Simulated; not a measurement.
Sb started on a Mg site in rocksalt MgO, 64 atoms, charge +3

All numbers come from an electronic-structure code (PAW, plane waves, no spin–orbit coupling) at the single k point (¼, ¼, ¼) without its symmetry partners. The atoms were relaxed with PBEsol in a fixed cell; other functionals are single points on those atoms unless said otherwise. The valence top and gap of the host come from its small cell on a dense mesh, with the band extrema sought between the mesh points, lined up by the mean potential, PBEsol gap 4.62 eV, HSE06 gap 6.46 eV. The charge correction uses an assumed dielectric constant of 9.8.

Cell: a = 8.429 Å, b = 8.429 Å, c = 8.429 Å, α = 90.00°, β = 90.00°, γ = 90.00°.

Nearest atoms after relaxation, from the placed atom (for vacancies from the middle of the vacant sites): O at 2.00 Å, O at 2.00 Å, O at 2.00 Å, O at 2.00 Å, O at 2.00 Å, O at 2.00 Å, Mg at 3.08 Å, Mg at 3.08 Å.

Chemical potentials μ are those of reference phases of the elements at zero temperature by the same functional (the usual solids, diamond for C, grey Sn, and the molecules H2, N2, O2, F2, Cl2, Br2 and S8).

| functional | E(defect) − E(host) − Σ nμ + q·E_VBM (eV) | monopole (eV) | alignment (eV) | formation energy at E_F = VBM (eV) | moment (μB) | wall time, shared host |
| --- | --- | --- | --- | --- | --- | --- |
| PBEsol | -2.53 | 2.23 | 0.54 | 0.24 | 0 (no spin) | 7 s on NVIDIA H100 (relaxation) |

Q: Estimate the formation energy and moment that HSE06 gives on these atoms.

A: -2.65 eV at E_F = VBM (-5.46 eV before the monopole term 2.23 eV and the alignment 0.58 eV), moment 0 (no spin).

Q: How does the monopole term follow by hand for this cubic cell?

A: q²·α·e²/(4πε₀)/(2εL) with the Madelung constant α = 2.837 and e²/4πε₀ = 14.40 eV·Å: 9 × 2.837 × 14.40 / (2 × 9.8 × 8.429) = 2.23 eV.

HSE06 one-electron levels near the gap (the ten most localised at most), from the host's valence top, not corrected for the charge's images:

```tsv
level (eV)	spin	filling	atoms sharing it	element of the atom with most weight
-0.29	both	2.00	23.3	spread
-0.29	both	2.00	23.3	spread
-0.28	both	2.00	15.0	O
-0.19	both	2.00	26.2	spread
-0.18	both	2.00	21.6	spread
-0.18	both	2.00	21.6	spread
0.10	both	2.00	27.4	spread
0.10	both	2.00	27.4	spread
5.49	both	0.00	8.1	Sb
```

All elements are taken at their own reference at once; growth conditions shift these energies, within the limits that competing phases set.

One k point and a cell of this size can leave errors of several tenths of an eV in such numbers.
